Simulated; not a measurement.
The guess for BeZn3Te4 was made by a generator: species swapped into a database cell of In3GaN4 (P3m1, No. 156), with Zn on the In sites, Be on the Ga sites and Te on the N sites. Lengths were set from tabulated atomic sizes, so they are only a guess.

```
Be Zn Te
1.0
     3.89918    0.00000    0.00000
    -1.94959    3.37679    0.00000
     0.00000    0.00000   12.67568
Be Zn Te
1 3 4
Direct
  0.00000 0.00000 0.24674
  0.00000 0.00000 0.74955
  0.33333 0.66667 0.00844
  0.33333 0.66667 0.49052
  0.00000 0.00000 0.07472
  0.00000 0.00000 0.55810
  0.33333 0.66667 0.29641
  0.33333 0.66667 0.81631
```

Theory: DFT PBE, scalar-relativistic, plane waves, PAW. Cutoff 420 eV, Gaussian smearing, Γ-centred meshes. Cell and atoms relax first on a coarse mesh, the cell is then made exact in the group found at 0.06 to 0.08 Å, and last on a converged mesh; the steps can't lower the symmetry of their start. No spin polarisation.

A guess keeps its type if space group and coordination stay and the shape of the cell changes little (axis ratios within about 15 %, angles within 6°); the volume may change.

Question: Does it keep its structure type, or change into something else?

Answer: It keeps its type. The symmetry stays P3m1 (No. 156). The volume per atom grows by 33.2 %, from 20.9 to 27.8 Å³. The shortest distance goes from 2.18 Å (Be–Te) to 2.46 Å (Be–Te). The ratio c/a of the conventional cell changes by a factor of 1.02. Counting neighbours within 15 % of an atom's shortest distance, the start has Be 4, Te 4, Zn 4 and the end Be 4, Te 4, Zn 4.

Energies over the elements count from the elements' standard structures at the same level, with no fitted energy shifts.

Question: At what energy does it end?

Answer: −0.408 eV/atom.

The last run used a 6×6×2 mesh (in the run's order of axes) for its 8-atom cell and Gaussian smearing of 0.02 eV. Spin–orbit coupling, which can matter for Te, is left out. The reference form of Te is held partly by dispersion forces, which this level lacks. Symmetry constrained the relaxation, so the result can be a saddle point. Another cell of the same search, in I-42m, lies 25 meV/atom lower, so this cell isn't the stable form at this level.

Timing: 3 of the runs behind this (PBE cell relaxation; inputs of 8 atoms) needed 33 to 89 s of wall time each, on one thread of Intel Xeon 6975P-C (Granite Rapids). Launch command: `dft run input.yaml --threads 1 --pin off --max-ram 2560MiB --backend cpu --events-out ev --progress --plain --runs-dir out`. The hosts were shared, and the program was a development build.
